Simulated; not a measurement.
4 guesses for Tl2Te and where they end

Theory: DFT PBE, scalar-relativistic, plane waves, PAW. All cells share a 420 eV cutoff and Γ-centred k meshes spaced about 0.3 Å⁻¹ or finer (0.25 for metals, 2π included). No spin polarisation in the final relaxations.

Each guess was relaxed in cell and atoms at zero pressure, within the symmetry of its start. These are static total energies at zero pressure. Coordination counts Te atoms around Tl (those within 1.25 times the shortest such distance or 1.15 times the sum of covalent radii; the shortest distance is added where it is long for a bond).

```csv
guess,made from,start group,V start (Å³/atom),end group,V end (Å³/atom),coordination at the end,gap on mesh (eV),E over the lowest end (meV/atom)
1,PbI2 type,P6_3mc,36.4,?,?,?,?,?
2,random cell,R-3m,32.9,Fm-3m (anti-fluorite),41.7,Tl 4 from 3.4 Å,0.16,27
3,random cell,C2/m,36.7,Immm,41.7,Tl 4 from 3.4 Å,0,28
4,CoO2 type,Cm,35.1,P-3m1,38.6,Tl 3,0.16,0
```

Guess 1 as it starts:

```yaml
crystal:
  lattice:
    - [4.30990, 0.00000, 0.00000]
    - [-2.15495, 3.73249, 0.00000]
    - [0.00000, 0.00000, 13.58089]
  atoms:
    - { symbol: Tl, position: [0.66667, 0.33333, 0.87135] }
    - { symbol: Tl, position: [0.00000, 0.00000, 0.12855] }
    - { symbol: Tl, position: [0.00000, 0.00000, 0.62855] }
    - { symbol: Tl, position: [0.33333, 0.66667, 0.37135] }
    - { symbol: Te, position: [0.66667, 0.33333, 0.50010] }
    - { symbol: Te, position: [0.33333, 0.66667, 0.00010] }
```

Question: Fill in the missing row: what does this guess relax into, and where does it rank?

Answer: It ends in space group P6_3mc (No. 186), with a = 4.806 Å, c = 11.941 Å, 39.8 Å³/atom and a gap of 0.53 eV; its coordination is Tl 3. It lies 5 meV/atom over the lowest end, above guess 4 and below guess 2. Counting Te atoms around Tl, this end and the lowest (guess 4) both have Tl 3.

```xyz
6
Lattice="4.8060 0.0000 0.0000 -2.4030 4.1621 0.0000 0.0000 0.0000 11.9413" Properties=species:S:1:pos:R:3 pbc="T T T"
Tl    2.4030    1.3874   10.2064
Tl    0.0000    0.0000    1.7224
Tl    0.0000    0.0000    7.6931
Tl    0.0000    2.7748    4.2358
Te    2.4030    1.3874    5.9831
Te    0.0000    2.7748    0.0125
```

The zero of energy is the elements' standard structures at the same level; no fitted shifts are applied.

Question: Is the lowest end bound against the elements?

Answer: Yes: its formation energy is −0.285 eV/atom. It lies below the elements, which doesn't yet make it stable against other compounds or structures.

No dispersion correction is applied, so the spacing and binding between layers, chains or molecules are poorly described (P6_3mc), and this can change margins and order among such cells. Spin–orbit coupling, which can matter for Te and Tl, is left out. Kohn–Sham gaps at this level usually fall short of measured ones. The missing spin–orbit coupling can work the other way here. The zero gap of Immm may come from the functional, which often closes small gaps. The reference form of Te is held partly by dispersion forces, which this level lacks. With atoms moved at random, P-3m1 and P6_3mc came back. Without a clear test, and held by symmetry: Fm-3m and Immm. The part of the Crystallography Open Database at hand lists Tl2Te in space group No. 15, which no cell shown has. Some types were kept out of the candidates beforehand, so the set may lack a known form.

Cost: 8 of the runs behind this (PBE cell relaxation; inputs of 3 to 6 atoms) needed 16 s to 9.4 min of wall time each (median 47 s), on one thread of Arm Neoverse V1. Launch command: `dft run input.yaml --threads 1 --pin off --max-ram 2560MiB --backend cpu --events-out ev --progress --plain --runs-dir out`. The hosts were shared with other jobs. The program was a development build.
